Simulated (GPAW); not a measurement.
The system is GaF.

```
Ga F
1.0
     2.88766    0.00000    0.00000
     0.00000    2.88766    0.00000
     0.00000    0.00000    3.91613
Ga F
1 1
Direct
  0.00000 0.00000 0.00000
  0.50000 0.50000 0.50000
```

The cell was built by a generator and needn't be a form met in nature.

Base run:

| Property | Result |
| --- | --- |
| Program | GPAW 26.7.0 |
| Functional | AM05 |
| Potentials or basis | PAW data sets generated in the run's folder for this functional |
| Cutoff | 800 eV |
| Basis | pw |
| k mesh | 9 × 9 × 7 |
| Occupations | fermi-dirac, width 0.05 eV |
| Spin | no spin polarisation |

Its results: pressure -7.7 GPa.

**Question.** The run is repeated on the same cell with these changes: functional from AM05 to BLYP. What comes out?

**Answer.** Pressure -2.0 GPa.

BLYP binds less tightly than AM05, so the same cell stands under more pressure.

Wall time of the runs with 2 atoms in the input: BLYP band structure, 37 s; AM05 band structure, 40 s. They ran on one thread of Arm Neoverse V1. This isn't a like-for-like benchmark. The hosts were shared with other jobs.
